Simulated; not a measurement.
A sheet of SrCl2 under strain

A free-standing layer, 3 atoms in a cell of 4.401 × 4.401 Å at 120° (1T type), 2.83 Å between its outer nuclei, built from a prototype, its stability not tested in these runs. The program: PBE+D3(BJ), PAW, 420 eV, 6×6×1 mesh. It is strained by x per cent equally along both axes, atoms relaxed; y is the tensile stress along x per length. The small cell can't ripple, as a free sheet would under compression.

| x (%) | y (N/m) |
| --- | --- |
| -4.0 | -1.17 |
| -2.0 | -0.54 |
| 0.0 | 0.00 |
| 2.0 | 0.49 |
| 4.0 | 0.94 |
| 7.0 | ? |

**Question.** Fit y = c1 x + c2 x² to the other rows, give the stiffness, and predict the missing row.

**Answer.** Least squares on the rows shown. y = 0.2625 x − 0.007132 x². The stiffness C11 + C12 is 100 c1 = 26 N/m, and the parabola would peak at x = 18 %, far outside the rows, so that is no strength. At x = 7.0 the fit asked for gives 1.49 N/m. The run gave 1.51 N/m, so the fit is 0.02 N/m too low, a small miss on the scale of the series. The form still works here, 38 % of the fitted range beyond its end.

Wall-clock times with 3 atoms in the input, where recorded: PBE+D3(BJ) cell relaxation, 14 s; PBE+D3(BJ) relaxation (5 runs), 19 to 24 s each. They ran on one thread (processor not recorded). The times give a sense of scale, and aren't a controlled comparison. The program was a development build.
